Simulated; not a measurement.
Ionic part of the dielectric constant of AgBr, mode by mode

The calculation used DFT PBE, scalar-relativistic, plane waves, PAW. Cutoff 420 eV, 6×6×6 k-points (Γ-centred), fixed occupations. No spin polarisation. Phonons by linear response, acoustic sum rule imposed.

Space group Cc (No. 9), monoclinic, a = 9.756 Å, b = 9.428 Å, c = 7.008 Å, β = 129.8°. Around Ag on its first site lie 4 Br at 2.70–2.80 Å and 2 Ag at 3.09–3.10 Å; Ag on its second site has 2 Br at 2.63 Å, 1 Br at 2.87 Å, 2 Ag at 3.09–3.10 Å and 1 Br at 3.14 Å; Br on its first site is surrounded by 4 Ag at 2.63–2.87 Å; Br on its second site is surrounded by 3 Ag at 2.63–2.77 Å and 1 Ag at 3.14 Å.

The cell was found from a structure generator's guess, not taken from experiment. Modes under 40 cm⁻¹ are poorly fixed, and the static dielectric constant leans on them.

The primitive cell has V = 247.60 Å³ and ε∞,yy = 4.502. Each polar mode adds Δε = (4.92064×10⁷/V)·S/ν² along y, with S its oscillator strength in e²/amu, ν in cm⁻¹ and V in Å³.

Task: From these modes, find each Δε and ε0,yy.
```tsv
ν (cm⁻¹)	S_yy (e²/amu)
25.27	0.00211
37.66	0.00202
39.07	0.00544
43.62	0.00464
64.03	0.00387
76.62	0.07183
110.60	0.01893
120.30	0.01329
135.17	0.01874
```

Result:
```
ν (cm⁻¹)    Δε
   25.27  0.66
   37.66  0.28
   39.07  0.71
   43.62  0.48
   64.03  0.19
   76.62  2.43
  110.60  0.31
  120.30  0.18
  135.17  0.20
```

The sum is 5.44, so ε0,yy = 9.94; the run's tensor has 9.95.

Task: Where do the longitudinal modes lie for a wave vector along y?

Result: At 26.03, 37.90, 40.42, 45.24, 64.50, 91.51, 114.15, 124.10, 141.03 cm⁻¹. The Lyddane–Sachs–Teller product Π(ν_LO/ν_TO)² = 2.21 agrees with ε0/ε∞ = 2.21.

Timing: a run of the PBE phonon calculation behind this needed 22 min of wall time on 4 threads of Arm Neoverse V1, with a peak memory of 6.2 GiB. Command: `dft run input.yaml --threads 4 --pin off --max-ram 8192MiB --backend cpu --events-out ev --progress --plain --runs-dir out`. The host was shared with other jobs. The program was a development build.
